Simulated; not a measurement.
**Photoemission of C(111) with CHCl2 on 25 % of the top atoms and H on the rest**

Aim: core-level components, unfolded bands and work function of C(111) with CHCl2 on 25 % of the top atoms and H on the rest.

Calculated with an electronic-structure code; DFT, PBE, plane-wave PAW, default files, scalar-relativistic.

## 1. Set-up

The cell holds 35 atoms: 2 Cl, 8 H and 25 C. Cell: a = 5.044 Å, b = 5.044 Å, c = 21.808 Å, α = 90.0°, β = 90.0°, γ = 60.0°. It derives from C. How the cell was made: terminated face; group: CHCl2; share of top atoms: 0.25; rest: H; oxygen in back bonds: 0; lower face: H. Regions: ad, 7 atoms (1 C, 2 Cl and 4 H); L1, 4 atoms (4 C); L2, 4 atoms (4 C); L3, 4 atoms (4 C); mid, 4 atoms (4 C); rest, 12 atoms (8 C and 4 H). Vacuum lies along c.

## 2. Layer-resolved bands, DOS and potential

The main run: bands along the zone's path, each state's share in the top and middle regions, the DOS and the planar potential. The cell holds 4 small cells, so the bands are unfolded.

input.yaml reads:

```yaml
crystal:
  lattice:
    - [5.044499777, 0.0, 0.0]
    - [2.5222498885, 4.3686649563, 0.0]
    - [0.0, 0.0, 21.8081889229]
  atoms:
    - { symbol: Cl, position: [0.0750385612, 0.2319163157, 0.7117947094] }
    - { symbol: Cl, position: [0.7679748039, -0.080740413, 0.7114806424] }
    - { symbol: H, position: [0.2461707575, 0.752824914, 0.6716709041] }
    - { symbol: C, position: [0.0338110383, -0.0353973485, 0.6634430309] }
    - { symbol: H, position: [0.4912478146, 0.0091989435, 0.6320776201] }
    - { symbol: H, position: [0.0028073922, 0.5028397517, 0.6320735894] }
    - { symbol: H, position: [0.5124738548, 0.4808239175, 0.6331439876] }
    - { symbol: C, position: [-0.0008807007, 0.0010284687, 0.5881414487] }
    - { symbol: C, position: [0.4971327099, 0.0018956985, 0.5822822323] }
    - { symbol: C, position: [0.0002491173, 0.5019232529, 0.5822761903] }
    - { symbol: C, position: [0.5023609446, 0.4963953298, 0.5828611073] }
    - { symbol: C, position: [0.8348895248, 0.3321612943, 0.5618031048] }
    - { symbol: C, position: [0.3329311694, 0.3336723784, 0.5596073547] }
    - { symbol: C, position: [0.8321680689, 0.8352066285, 0.5615735203] }
    - { symbol: C, position: [0.3328563615, 0.8322083397, 0.5618924794] }
    - { symbol: C, position: [0.8349263434, 0.3305986374, 0.490249671] }
    - { symbol: C, position: [0.3333300912, 0.3337497039, 0.489317325] }
    - { symbol: C, position: [0.8341686506, 0.8353350079, 0.4901633628] }
    - { symbol: C, position: [0.3310678112, 0.8334291471, 0.4902861926] }
    - { symbol: C, position: [0.1667798441, 0.1661336375, 0.4662941761] }
    - { symbol: C, position: [0.6669671463, 0.1667608564, 0.4661387885] }
    - { symbol: C, position: [0.1662358906, 0.6670766357, 0.4661388195] }
    - { symbol: C, position: [0.6668203014, 0.6664863653, 0.4670693943] }
    - { symbol: C, position: [0.166666667, 0.166666667, 0.395486857] }
    - { symbol: C, position: [0.666666667, 0.166666667, 0.395486857] }
    - { symbol: C, position: [0.166666667, 0.666666667, 0.395486857] }
    - { symbol: C, position: [0.666666667, 0.666666667, 0.395486857] }
    - { symbol: C, position: [0.0, 0.0, 0.371878657] }
    - { symbol: C, position: [0.5, 0.0, 0.371878657] }
    - { symbol: C, position: [0.0, 0.5, 0.371878657] }
    - { symbol: C, position: [0.5, 0.5, 0.371878657] }
    - { symbol: H, position: [0.0, 0.0, 0.320980345] }
    - { symbol: H, position: [0.5, 0.0, 0.320980345] }
    - { symbol: H, position: [0.0, 0.5, 0.320980345] }
    - { symbol: H, position: [0.5, 0.5, 0.320980345] }
kpoints:
  mp_grid: { grid: [6, 6, 1] }
scf:
  occupations: { method: fermi_dirac, width: 0.02 }
  n_extra_bands: 25
hamiltonian:
  xc: pbe
  pseudopotentials: { kind: paw }
output:
  forces: true
  write_potential: true
  volumetric_format: []
  dos:
    projected:
      site_lists:
        adsorbate: [3, 0, 1, 2, 4, 5, 6]
        layer_1: [7, 8, 9, 10]
        layer_2: [11, 12, 13, 14]
        layer_3: [15, 16, 17, 18]
        middle: [19, 20, 21, 22]
        other_layers: [23, 24, 25, 26, 27, 28, 29, 30, 31, 32, 33, 34]
    de: 0.05
    e_range: [-30, 12]
    method: { smearing: { sigma: 0.12, scheme: gaussian } }
  eigenstates:
    kpoints:
      - [0.33333333, -0.33333333, 0.0]
      - [0.25, -0.375, 0.0]
      - [0.16666667, -0.41666667, 0.0]
      - [0.08333333, -0.45833333, 0.0]
      - [0.0, 0.5, 0.0]
      - [-0.08333333, 0.45833333, 0.0]
      # [... 29 more points ...]
      - [0.25, 0.5, 0.0]
      - [0.29166667, -0.41666667, 0.0]
    e_range: [-8.0, 6.0]
    unfold:
      supercell_matrix: [[2, 0, 0], [0, 2, 0], [0, 0, 1]]
      layers:
        axis: 3
        edges: [0.137563, 0.423451, 0.423551, 0.575695, 0.575795, 0.895209]
efield:
  axis: 3
  dipole_correction: true
```

Run with:

```
$ dft run input.yaml --threads 4 --pin off --max-ram 11264MiB --backend cpu --events-out ev --progress --plain --runs-dir out
```

Numbers of over 12 decimals in the logs are rounded to 6 here.

What it wrote:

```text
scf.n_extra_bands = 25 over 61 filled bands (N_el = 122.0): the run solves 86 bands
Engine: dft, aarch64-unknown-linux-gnu
Pseudopotentials: kind: paw
Pseudopotential: Cl, paw, valence charge 7, recommended cutoff 420 eV (normal), Cl.paw
Pseudopotential: H, paw, valence charge 1, recommended cutoff 420 eV (normal), H.paw
Pseudopotential: C, paw, valence charge 4, recommended cutoff 420 eV (normal), C.paw
Functional definition: PBE
  parameter kappa = 0.804
  parameter beta = 0.066725
  exchange = pbe_x(kappa = kappa, mu = beta*pi^2/3)
  correlation = pbe_c(beta = beta)
Crystal: 35 atoms, lattice volume = 480.603 Å³
Basis set: ecut = 420 eV, 9499 PW (Γ), exchange–correlation on 72×72×300 points (8 copies of the dense FFT grid, shifted against one another)
Bands: 86, of which v1, the nominal top of the filled ones, is band 61 counted from 1 (60 counted from 0)
Symmetry: 1 space group operations
Space group: P1 (ITA 1), of the structure as read, at distance tolerance 7.8e-5 Å
k-points: 20 of 36 (time reversal used)
Non-local potential: Cl, projectors of the file, l = 0: 2, l = 1: 2, l = 2: 2
Non-local potential: H, projectors of the file, l = 0: 2, l = 1: 1
Non-local potential: C, projectors of the file, l = 0: 2, l = 1: 2, l = 2: 1
PAW form: soft (Blöchl's): semilocal exchange-correlation on the pseudo side does not see the compensation charge
PAW one-centre angular grid: Cl, 110 points (default); XC on 64 Gauss nodes
PAW one-centre angular grid: H, 110 points (default); XC on 64 Gauss nodes
PAW one-centre angular grid: C, 110 points (default); XC on 64 Gauss nodes
Initial density: superposition of atomic densities (neutral atoms: chi_scale 0, normalization atom), corrected by the library's trained network
Initial wavefunctions: pseudopotential atomic-orbital guess
Functional: x = pbe(κ = 0.804, μ = 0.219515), c = pbe(β = 0.066725)
SCF iter   1: F=—  HF=-8557.384568 eV  |F-HF|=—  |Δ(HF+E_count)|=         —  Δρ=3.80e-3  dr2=2.96e-1  ethr=1.77e-3  p=-0.124 e·Å  D=-4.66e-2 V/Å  ΔV_dip=1.02 eV  dr2_dipole=2.87e-3  V_vac-E_F(+/−)=3.89/2.87 eV  ⟨swp⟩=15.6  Hψ=13601  notcnv=0  defer=200
efield: sawtooth ramp at fractional position 0.9664 (placed from the atoms, in the widest stretch of the axis that holds none; the zero of the levels goes with the place), width 0.1000; the density the first Hamiltonian is built on has a dipole p = -0.124 e·Å; the dipole correction subtracts the counter field D = -4.66e-2 V/Å, which shifts the + side's vacuum level by +1.02 eV against the − side's; the planar-averaged density in the ramp window peaks in size at 1.5e-4 e/Å³
preconditioner: auto → Resta (q_TF=auto, 2.171 Å⁻¹)  ε∞=2.6  [insulator: Δε(μ)=3.313 eV  Ē_g=14.989 eV  σ=0.020 eV  W_gap=1.00  n_scr=80 (ndim 8)  ℏωp=18.7 eV  f_vac=0.507  D(μ)=0.00/eV (n_scr^D=0)  ε∞_Penn≈2.6  vacuum switching on, ρ_ref=1.6e-2 e/Å³]
SCF iter   2: F=—  HF=-8557.323142 eV  |F-HF|=—  |Δ(HF+E_count)|=   6.14e-2  Δρ=2.55e-3  dr2=2.47e-2  ethr=2.43e-4  p=-0.123 e·Å  D=-4.65e-2 V/Å  ΔV_dip=1.01 eV  dr2_dipole=2.01e-4  V_vac-E_F(+/−)=3.59/2.57 eV  ⟨swp⟩=3.4  Hψ=2725  notcnv=0  defer=388
SCF iter   3: F=—  HF=-8557.321440 eV  |F-HF|=—  |Δ(HF+E_count)|=   1.70e-3  Δρ=1.15e-3  dr2=5.71e-3  ethr=2.02e-5  p=-0.149 e·Å  D=-5.60e-2 V/Å  ΔV_dip=1.22 eV  dr2_dipole=2.47e-6  V_vac-E_F(+/−)=3.67/2.44 eV  ⟨swp⟩=3.1  Hψ=2369  notcnv=0  defer=388
SCF iter   4: F=—  HF=-8557.321956 eV  |F-HF|=—  |Δ(HF+E_count)|=   5.16e-4  Δρ=3.10e-4  dr2=6.55e-4  ethr=4.68e-6  p=-0.160 e·Å  D=-6.03e-2 V/Å  ΔV_dip=1.31 eV  dr2_dipole=4.50e-5  V_vac-E_F(+/−)=3.68/2.36 eV  ⟨swp⟩=3.8  Hψ=2729  notcnv=0  defer=388
SCF iter   5: F=—  HF=-8557.321854 eV  |F-HF|=—  |Δ(HF+E_count)|=   1.02e-4  Δρ=9.73e-5  dr2=3.59e-5  ethr=5.37e-7  p=-0.164 e·Å  D=-6.19e-2 V/Å  ΔV_dip=1.35 eV  dr2_dipole=5.30e-8  V_vac-E_F(+/−)=3.69/2.34 eV  ⟨swp⟩=2.5  Hψ=2611  notcnv=0  defer=388
SCF iter   6: F=—  HF=-8557.321692 eV  |F-HF|=—  |Δ(HF+E_count)|=   1.62e-4  Δρ=3.06e-5  dr2=4.06e-6  ethr=2.94e-8  p=-0.165 e·Å  D=-6.21e-2 V/Å  ΔV_dip=1.35 eV  dr2_dipole=7.37e-9  V_vac-E_F(+/−)=3.69/2.34 eV  ⟨swp⟩=2.0  Hψ=2971  notcnv=0  defer=388
SCF iter   7: F=—  HF=-8557.321693 eV  |F-HF|=—  |Δ(HF+E_count)|=   1.25e-6  Δρ=8.65e-6  dr2=3.29e-7  ethr=3.32e-9  p=-0.165 e·Å  D=-6.21e-2 V/Å  ΔV_dip=1.35 eV  dr2_dipole=5.09e-9  V_vac-E_F(+/−)=3.69/2.34 eV  ⟨swp⟩=2.0  Hψ=2516  notcnv=0  defer=388
SCF iter   8: F=-8557.321694 eV  HF=-8557.321694 eV  |F-HF|=8.66e-9  |Δ(HF+E_count)|=   1.89e-7  Δρ=2.34e-6  dr2=2.48e-8  ethr=8.20e-11  p=-0.165 e·Å  D=-6.21e-2 V/Å  ΔV_dip=1.35 eV  dr2_dipole=6.31e-11  V_vac-E_F(+/−)=3.69/2.34 eV  ⟨swp⟩=32.5  Hψ=20877  notcnv=0
SCF 1 converged in 8 iterations: F = -8557.321694 eV  dr2 = 2.48e-8
  greatest PAW one-centre occupation: 0.913 electrons in one spin orbital (limit 2), on the Cl atom at site 0 (counted from 0), in its partial waves of l = 0
NSCF: frozen V_eff on 37 k-points
efield: sawtooth ramp at fractional position 0.9664 (kept from the solve that this one continues, or follows in the run), width 0.1000; the density the first Hamiltonian is built on has a dipole p = -0.165 e·Å; the dipole correction subtracts the counter field D = -6.21e-2 V/Å, which shifts the + side's vacuum level by +1.35 eV against the − side's; the planar-averaged density in the ramp window peaks in size at 1.3e-6 e/Å³
WARN: The output density's exchange-correlation potential varies sharply where the density is thin. Do not read a vacuum level from v_tot or v_xc, or from such a field of the output density. On a cell that repeats whose density bears no net charge and no dipole along the vacuum's axis use v_es (v_loc + v_h of the components); under efield.dipole_correction with no amplitude use v_es + v_field, which holds any externa [...]
SCF converged after 8 iterations
Free energy (F): -8557.321694 eV
Harris-Foulkes:  -8557.321694 eV  (|F-HF|=8.66e-9)
Internal energy: -8557.321694 eV  (E = F + TS)
E sigma→0 (E₀):  -8557.321694 eV
Fermi energy:    3.273639 eV
Dipole field:    D = -0.062099 V/Å  (p = -0.164933 e·Å, saw-weighted, corrected)
Work function:   Φ+ = 3.6913 eV   Φ− = 2.3370 eV
Levels:          The Fermi level and band energies are counted from a zero that moves with the ramp; work functions are not
--- Per-component energies (eV) ---
  E_band       = -776.473259
  E_kinetic    = 2735.480834
  E_local      = -84537.608596  (includes V_loc(G=0)·N_el)
  E_nonlocal   = 738.446367
  E_hartree    = 41149.938171
  E_xc         = -1502.622842
  E_vxc        = -1846.500476  (∫ρ·V_xc dr)
  E_paw        = -3803.195181  (= ΣΔE_a)
  E_vpaw       = -165.310778  (= ΣTr[D̂ρ^β])
  E_aug_tail   = -0.010580  (compensation charges beyond the density's cutoff)
  E_efield     = 0.005121  (sawtooth field / dipole correction)
  E_vefield    = -0.839507  (∫n·V_field dr)
  E_ewald      = 36662.245014
  E_smearing   = -0.000000  (= −TS)
  E_closure    = -0.000000  (closes the sum)
  Σ components = -8557.321694   (vs F -8557.321694, Δ=0.00e0)
--- Forces (eV/Å), atoms counted from 1 ---
  atom   1  Cl    -0.00226298     0.00073525    -0.00715932
  atom   2  Cl     0.00109323    -0.00272973     0.00751426
  atom   3  H      0.00414420    -0.00948952     0.01589467
  atom   4  C     -0.00237465    -0.00677784    -0.01523602
  atom   5  H      0.00309477     0.00143848    -0.00159017
  atom   6  H      0.00232544    -0.00277424    -0.00410943
  atom   7  H     -0.00103531    -0.00904138     0.01654577
  atom   8  C      0.00009768     0.00002724    -0.01461689
  atom   9  C     -0.01056379    -0.01234508    -0.01139372
  atom  10  C     -0.00340806     0.01423641     0.00680522
  atom  11  C     -0.00998732     0.01995183    -0.00679921
  atom  12  C      0.01653318    -0.01459221    -0.00357583
  atom  13  C     -0.00897241    -0.00944385    -0.01237671
  atom  14  C      0.00726332     0.00767469     0.01489726
  atom  15  C      0.00130230     0.02736724    -0.00468093
  atom  16  C      0.00079634    -0.00735963    -0.00424133
  atom  17  C     -0.00013826    -0.00823768     0.00297935
  atom  18  C      0.00159316     0.00975035     0.00269212
  atom  19  C     -0.00185077     0.01006497     0.00630632
  atom  20  C      0.00311951     0.00078659     0.00056654
  atom  21  C     -0.00357081     0.00788608    -0.00466527
  atom  22  C      0.00641784    -0.00785060     0.00393655
  atom  23  C     -0.00537265    -0.00365512     0.00475506
  atom  24  C     -0.06358936    -0.06981512    -0.93117830
  atom  25  C      0.07714457    -0.01852043    -0.98995083
  atom  26  C     -0.00734946     0.08912073    -0.99160465
  atom  27  C     -0.00478646    -0.00530468    -0.65256315
  atom  28  C     -0.00030742     0.00008629     0.69974383
  atom  29  C     -0.00013716     0.00116679     0.81441302
  atom  30  C      0.00141116    -0.00002337     0.81889057
  atom  31  C     -0.00083593    -0.00179253     0.80258685
  atom  32  H      0.00052187     0.00101893     0.10363236
  atom  33  H      0.00088482    -0.00583831     0.11087659
  atom  34  H     -0.00534974    -0.00047094     0.11196722
  atom  35  H      0.00415399     0.00474632     0.11063128
  max |Σ_I F_I| component: 1.07e-4 eV/Å
--- Band table (eV; the first three rows and the last of 20) ---
  k-point 0: bands = [... 57 lower, 0.8334, 0.9943, 1.8836, 1.8870, 4.7969, 4.9478, 5.5249, 6.2778, ... 21 higher]
  k-point 1: bands = [... 57 lower, 0.5247, 0.8708, 1.1805, 1.6279, 4.9324, 5.0205, 5.4676, 6.4708, ... 21 higher]
  k-point 2: bands = [... 57 lower, -0.2163, 0.0215, 0.6678, 0.9747, 5.0516, 5.3811, 5.4630, 6.8629, ... 21 higher]
  k-point 19: bands = [... 57 lower, -0.0465, 0.1779, 0.2305, 0.4871, 4.6483, 5.3840, 6.2004, 6.2177, ... 21 higher]
```

It took 2.3 min on 4 threads of Arm Neoverse V1, shared host; peak memory 2.1 GiB.

The column dr2 measures how far the density is from self-consistency, as an energy; F and HF (Harris–Foulkes) agree once it is small.

Numbers from this step:

| Item | Value |
| --- | --- |
| free energy | -8557.3217 eV |
| Fermi energy | 3.274 eV |
| symmetry operations | 1 |
| gap on the k-mesh | 2.761 eV |
| zero of energy | valence-band maximum |
| share of occupied states in no projected shell | 0.0038 of the occupied states in the window |
| ionisation potential, upper face | 5.078 eV |
| upper vacuum level less the lowest empty level (Kohn–Sham affinity) | 2.317 eV |
| ionisation potential, lower face | 3.724 eV |

A(k,E), total over k along the path and E. Zero: valence-band maximum.

Ten even steps from '_' (0.02 eV⁻¹) to '@' (3.31 eV⁻¹), each cell a mean:
```
----====..::++++**####%%@@@@**======**==========--::::------
......::--....++--::--==========++++==::--======++==--......
__......::--..::====--::::::::--++++====----====::..________
__________..--..::============++--..::----::....____________
____________..--..__::--====--..__::::______________________
____________....--::..........::----..____........__________
..................--============::..........____............
______________________......________________________________
____________________________________________________________
____________________________________________________________
____________________________________________________________
____________________..==##**::______________________________
________________..::++++====++==..__________________________
____________..::--++##%%@@@@##++**==..______________________
________..::--::====**++**++++**--==++--............________
______..::::..--++##++**==++##++++==--**++--::::........____
......----::--##**++**::....--****==++----++****++--........
....--::....**==++**--::::::--==++##--++++------==++==--....
--==--::--**++++++==..________--====**--::======--::====++--
@@##++::==++++==++::............--==--==**==--::----::--++@@
==----==++----==--::............::::--::::++****++**++==++==
::----====--====..................==::--::------==++****--::
```
Columns: k along the path (Å⁻¹) from 0 to 3.93; rows upwards: E (eV) from -6.31 to 7.09.

A(k,E), top over k along the path and E. Zero: valence-band maximum.

Ten even steps from '0' (0.01 eV⁻¹) to '9' (0.78 eV⁻¹), each cell a mean:
```
444434876778886447975555433344
223333487444445589643333443332
344333236864346877643223222222
211101234678887762112222222332
000000000135664200000111110000
222333332233333222333344432222
566654445554444444444433345555
100000000000110000000000000111
000000000000000000000000000000
000000000000000000000000000000
000000000000000000000000000000
000000000002331000000000000000
000000000133333210000000000000
000111233468997554211111110000
222345545565446645655444443322
123454245754346565467556554321
666665687652223566754566544556
445433656655555566577666676544
443346565311111243443455434564
875344554222112234345533442358
644554343333333334433566677566
555565543222222234444555569965
```
Columns: k along the path (Å⁻¹) from 0 to 3.93; rows upwards: E (eV) from -6.31 to 7.09.

A(k,E), middle over k along the path and E. Zero: valence-band maximum.

Ten even steps from '_' (0.00 eV⁻¹) to '@' (1.59 eV⁻¹), each cell a mean:
```
::::::..__..::--==++**%%@@@@++::......::::--::::::::..::::::
__________________....::::::::::::::....::------++==::..____
________________________________..::----::--==++--__________
______________________________________..::....______________
____________________________________________________________
____________________________________________________________
____________________________________________________________
____________________________________________________________
____________________________________________________________
____________________________________________________________
____________________________________________________________
____________________..==##**::______________________________
________________..--**++--==**==..__________________________
____________..----++****####**++**==..______________________
__________..::..====++++%%**==++::==++::____________________
________::::..::==****@@++##@@++==::--**++::....____________
______::::....**++==##::....==##**::::::--++****++::..______
____::::____++--==**::......::--++##::----::::::--==--::____
::--::::::**++++==++__________----==##--::::::::::::--====::
@@**==::==++====++::..________..------++**==::..::::..::==@@
::::::--==--::====..............--::--::::++####++----====--
..::::::::::--==..______________..==..::..::::::==++++==....
```
Columns: k along the path (Å⁻¹) from 0 to 3.93; rows upwards: E (eV) from -6.31 to 7.09.

A(k,E), bottom over k along the path and E. Zero: valence-band maximum.

Ten even steps from '0' (0.00 eV⁻¹) to '9' (1.26 eV⁻¹), each cell a mean:
```
445511334545653222444554311344
000351021123333222215544443100
000036112111111122244333100000
000003710222122210363100000000
000000272011111014610000000000
000000027510001275000000000000
000000001487677620000000000000
000000000012221000000000000000
000000000000000000000000000000
000000000000000000000000000000
000000000000000000000000000000
000000000014652000000000000000
000000000245345310000000000000
000000012468997442000000000000
000001113464335633410000000000
000011024643234453244210000000
000121255431001443422454410000
002100534411111234254322343100
232226454200000143422444323442
864234443110001124224322331248
322343232111111112321344466444
122432420000000002221221235521
```
Columns: k along the path (Å⁻¹) from 0 to 3.93; rows upwards: E (eV) from -6.31 to 7.09.

(Part 1 of 3 ends here.)

[Logs are printed without paths, hosts, clocks, repeated set-up lines and the standing remarks that a program may print on its own settings, such as how far it seeks lower states.]

[Hosts, paths, dates, database ids (printed as entryN), source tags and the programs' standing remarks are cut or masked in the printed files.]

[Maps of the electrostatic potential energy from the program leave out the sawtooth potential of an applied field or a dipole correction, so their vacuum need not be flat; work functions include it.]
